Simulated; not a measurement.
**PaC (rocksalt): equation of state and elastic constants**

One table from this session's results is given with a row withheld; the runs are named, their logs left out.

Computed with an electronic-structure code (DFT PBE, scalar-relativistic, plane waves, PAW, unless a step's input says otherwise).

4 further runs of the same task are left out: 2 that didn't finish, 2 set aside as unsound or not needed.

**Starting point**

Symmetry: Fm-3m, No. 225, cubic system. Conventional cell: a = 5.077 Å, b = 5.077 Å, c = 5.077 Å, α = 90.00°, β = 90.00°, γ = 90.00°. Around Pa (site symmetry m-3m) lie 6 C at 2.54 Å. C (site symmetry m-3m) is surrounded by 6 Pa at 2.54 Å.

As a file:

```cif
data_structure
_symmetry_space_group_name_H-M 'Fm-3m'
_symmetry_Int_Tables_number 225
_cell_length_a 5.0774
_cell_length_b 5.0774
_cell_length_c 5.0774
_cell_angle_alpha 90.000
_cell_angle_beta 90.000
_cell_angle_gamma 90.000
_cell_volume 130.89
loop_
_atom_site_label
_atom_site_type_symbol
_atom_site_symmetry_multiplicity
_atom_site_Wyckoff_symbol
_atom_site_fract_x
_atom_site_fract_y
_atom_site_fract_z
_atom_site_occupancy
Pa1 Pa 4 b 0.50000 0.00000 0.00000 1
C1 C 4 a 0.00000 0.00000 0.00000 1
```

This cell comes from an earlier session at PBE: 16.362 Å³/atom at 0.00 GPa, on a 12×12×12 mesh.

Volume factors to run: 0.980, 1.020, 0.960, 1.040, 1.070, 1.100, 0.945.

The first run:

File input.yaml:

```yaml
crystal:
  lattice:
    - [0.0, 2.5216520267, 2.5216520267]
    - [2.5216520267, 0.0, 2.5216520267]
    - [2.5216520267, 2.5216520267, 0.0]
  atoms:
    - { symbol: Pa, position: [0.5, 0.5, 0.5], spin: 0.05 }
    - { symbol: C, position: [0.0, 0.0, 0.0] }
basis:
  ecutwfc: 420
  ecutrho_ratio: 4
kpoints:
  mp_grid: { grid: [12, 12, 12] }
hamiltonian:
  xc: pbe
scf:
  occupations: { method: gaussian, width: 0.05 }
output:
  forces: true
  stress: true
  eigenvalues: true
  populations: true
magnetization:
  spin_polarized: true
```

Run with:

```bash
> dft run input.yaml --threads 2 --pin off --max-ram 3072MiB --backend cpu --events-out ev --progress --plain --runs-dir out
```

Steps of the session up to this table: Scaling the volume by 0.980; Scaling the volume by 1.020; Volume × 0.960; Scaling the volume by 1.040; Volume × 1.070; Volume × 1.100; At 0.945 of the relaxed volume.

One of the session's tables, all rows but one given; the rest of the session is left out.

It belongs to the step «Energy and pressure against volume». 

| volume (Å³/atom) | energy (meV/atom) | pressure (GPa) |
| --- | --- | --- |
| 15.462 | 29.99 | 10.97 |
| 15.707 | 15.61 | 7.77 |
| 16.035 | 3.74 | 3.86 |
| 16.362 | 0.00 | 0.00 |
| 16.689 | ? | ? |
| 17.016 | 12.11 | -5.92 |
| 17.507 | 37.43 | -10.46 |
| 17.998 | 75.01 | -13.80 |

**Question.** Estimate the row for volume (Å³/atom) = 16.689.

Worked estimate for «energy (meV/atom)». A straight line through the neighbours (16.362, 0.00) and (17.016, 12.11) gives 0.00 + (12.11 − 0.00) × (16.689 − 16.362) / (17.016 − 16.362) = 6.06; a parabola fitted to 4 rows on both sides gives 2.92.

**Answer.** energy (meV/atom): 3.22; pressure (GPa): -2.99. In «energy (meV/atom)» the line misses by +2.84 and the parabola by -0.30.

To keep in mind: Warnings in the runs' records: seeded moment not kept, given moment on shells.

Time and hardware: 9 of the runs behind this (inputs of 2 atoms) took 3.2 to 20 s of wall time each (median 3.4 s), on 2 threads of Intel Xeon Platinum 8488C (Sapphire Rapids). Among them: PBE single point (7 runs), 3.2 to 3.6 s each; PBE elastic-constant run, 20 s. The times give a sense of scale, and aren't a controlled comparison. The hosts were shared with other jobs. The program was a development build.
